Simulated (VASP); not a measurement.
**A VASP 6.6.1 relaxation on CsI**

INCAR

```
ENCUT = 600
NELM = 52
POTIM = 0.2
ISIF = 3
LASPH = .TRUE.
LWAVE = .FALSE.
EDIFF = 1E-7
IBRION = 1
NSW = 40
LREAL = .FALSE.
PREC = Accurate
LCHARG = .FALSE.
ISMEAR = -1
SIGMA = 0.02
GGA = PS
NBANDS = 15
EDIFFG = -5E-3
```

KPOINTS

```
KPOINTS created by Atomic Simulation Environment
0
Gamma
6 6 6
0 0 0
```

POSCAR

```
Cs I
 1.0000000000000000
    -0.0000000000000000    3.9209930516631659    3.9209930516631659
     3.9209930516631659   -0.0000000000000000    3.9209930516631659
     3.9209930516631659    3.9209930516631659    0.0000000000000000
 Cs  I
   1   1
Cartesian
  0.0000000000000000 -0.0000000000000000  0.0000000000000000
  3.9209930516631659  3.9209930516631659  3.9209930516631659
```

The recommended PBE PAW datasets give the neutral cell 16 valence electrons.

Command

```
mpirun -np 1 vasp_std
```

OSZICAR

```
N       E                     dE             d eps       ncg     rms          rms(c)
DAV:   1     0.948941466530E+02    0.94894E+02   -0.63042E+03   480   0.951E+02
DAV:   2     0.368353932512E+01   -0.91211E+02   -0.83944E+02   692   0.141E+02
DAV:   3    -0.573870946635E+01   -0.94222E+01   -0.93857E+01   613   0.507E+01
DAV:   4    -0.589005321109E+01   -0.15134E+00   -0.15132E+00   616   0.784E+00
DAV:   5    -0.589149226300E+01   -0.14391E-02   -0.14390E-02   644   0.755E-01    0.140E+00
DAV:   6    -0.575172666316E+01    0.13977E+00   -0.14924E-01   578   0.156E+00    0.953E-01
DAV:   7    -0.573666780257E+01    0.15059E-01   -0.11317E-01   613   0.136E+00    0.589E-01
DAV:   8    -0.574852525317E+01   -0.11857E-01   -0.14494E-02   480   0.613E-01    0.818E-02
DAV:   9    -0.574923804198E+01   -0.71279E-03   -0.14855E-03   627   0.172E-01    0.517E-02
DAV:  10    -0.574950374549E+01   -0.26570E-03   -0.36375E-04   480   0.955E-02    0.399E-02
...
DAV:   2    -0.576953119956E+01    0.57811E-02   -0.71341E-03   480   0.417E-01    0.169E-01
DAV:   3    -0.576791349961E+01    0.16177E-02   -0.47023E-03   480   0.320E-01    0.944E-02
DAV:   4    -0.576790795589E+01    0.55437E-05   -0.54278E-05   611   0.418E-02    0.897E-02
DAV:   5    -0.576789967085E+01    0.82850E-05   -0.44490E-05   515   0.345E-02    0.182E-02
DAV:   6    -0.576789752210E+01    0.21488E-05   -0.57396E-06   557   0.118E-02    0.152E-02
DAV:   7    -0.576789602624E+01    0.14959E-05   -0.29904E-06   517   0.903E-03    0.459E-02
DAV:   8    -0.576789673618E+01   -0.70994E-06   -0.39769E-07   529   0.337E-03    0.100E-02
DAV:   9    -0.576789711958E+01   -0.38340E-06   -0.63743E-08   401   0.151E-03    0.415E-04
DAV:  10    -0.576789710235E+01    0.17231E-07   -0.13068E-08   345   0.728E-04
   4 F= -.57678971E+01 E0= -.57678971E+01  d E =-.237790E-03
```

From OUTCAR

```
k-points           NKPTS =     16   k-points in BZ     NKDIM =     16   number of bands    NBANDS=     15

   NELECT =      16.0000    total number of electrons

   dimension x,y,z NGX =    48 NGY =   48 NGZ =   48
   dimension x,y,z NGXF=    96 NGYF=   96 NGZF=   96

  energy-cutoff  :      600.00
  volume of cell :      111.88
      direct lattice vectors                 reciprocal lattice vectors
    -0.000000000  3.824530457  3.824530457    -0.130735003  0.130735003  0.130735003
     3.824530457 -0.000000000  3.824530457     0.130735003 -0.130735003  0.130735003
     3.824530457  3.824530457  0.000000000     0.130735003  0.130735003 -0.130735003

 k-points in reciprocal lattice and weights: KPOINTS created by Atomic Simulation Env
   0.00000000  0.00000000  0.00000000       0.005
   0.16666667  0.00000000  0.00000000       0.037
   0.33333333  0.00000000  0.00000000       0.037
   0.50000000  0.00000000  0.00000000       0.019
   0.16666667  0.16666667  0.00000000       0.028
   0.33333333  0.16666667  0.00000000       0.111
   0.50000000  0.16666667  0.00000000       0.111
  -0.33333333  0.16666667  0.00000000       0.111
   ...

 E-fermi :  -0.0900

 k-point     1 :       0.0000    0.0000    0.0000
  band No.  band energies     occupation
      1     -20.3976      2.00000
      2     -10.8449      2.00000
      3      -7.1864      2.00000
      4      -7.1864      2.00000
      5      -7.1864      2.00000
      6      -0.5705      2.00000
      7      -0.5705      2.00000
      8      -0.5705      2.00000
      9       3.3206      0.00000
     10       5.0258      0.00000
     11       5.0258      0.00000
     12       5.0258      0.00000
     13       5.6162      0.00000
     14       5.6162      0.00000
     15       8.1843      0.00000

 k-point     2 :       0.1667    0.0000    0.0000
  band No.  band energies     occupation
      1     -20.3949      2.00000
      2     -10.8585      2.00000
      3      -7.1871      2.00000
      4      -7.1871      2.00000
      5      -7.1717      2.00000
      6      -0.8440      2.00000
      7      -0.6787      2.00000
      8      -0.6787      2.00000
      9       3.8897      0.00000
     10       5.0002      0.00000
     11       5.3006      0.00000
     12       5.3006      0.00000
     13       6.0267      0.00000
     14       6.0267      0.00000
     15       8.9609      0.00000

 k-point     3 :       0.3333    0.0000    0.0000
  band No.  band energies     occupation
      1     -20.3895      2.00000
      2     -10.8854      2.00000
      3      -7.1884      2.00000
      4      -7.1884      2.00000
      5      -7.1423      2.00000
      6      -1.2773      2.00000
      7      -0.8759      2.00000
      8      -0.8759      2.00000
      9       4.8709      0.00000
     10       5.4065      0.00000
     11       6.0702      0.00000
     12       6.0702      0.00000
     13       7.0616      0.00000
     14       7.0616      0.00000
     15       8.8754      0.00000

 ...

  Total       -0.0058198     -0.0058198     -0.0058198      0.0000000      0.0000000      0.0000000
  in kB       -0.0833401     -0.0833401     -0.0833401      0.0000000      0.0000000      0.0000000
  external PRESSURE =      -0.0833401 kB  Pullay stress =       0.0000000 kB

 POSITION                                       TOTAL-FORCE (eV/Angst)
 -----------------------------------------------------------------------------------
      0.00000      0.00000     -0.00000        -0.000000     -0.000000     -0.000000
      3.82453      3.82453      3.82453         0.000000      0.000000      0.000000
 -----------------------------------------------------------------------------------
    total drift:                               -0.000000     -0.000000     -0.000000

  FREE ENERGIE OF THE ION-ELECTRON SYSTEM (eV)
  ---------------------------------------------------
  free  energy   TOTEN  =        -5.7678971023 eV

  energy  without entropy=       -5.7678971023  energy(sigma->0) =       -5.76789710
```

| ionic step | ΔE (meV/atom) | volume (Å³) | largest force (eV/Å) | pressure (GPa) | electronic steps |
| --- | --- | --- | --- | --- | --- |
| 1 | 0.0 | 120.56 | 0.000 | -0.62 | 15 |
| 2 | -2.9 | 118.95 | 0.000 | -0.53 | 11 |
| 3 | -9.1 | 110.87 | 0.000 | 0.09 | 12 |
| 4 | -9.2 | 111.88 | 0.000 | -0.01 | 10 |

It converged. Results: relaxed cell vector lengths 5.409, 5.409, 5.409 Å; relaxed cell volume 111.88 Å³.

On sound settings the PBEsol relaxation ends at 111.75 Å³.

The run took about 2.9 min on one core of a shared host (Intel Xeon Platinum 8488C) and held 0.35 GiB at most.
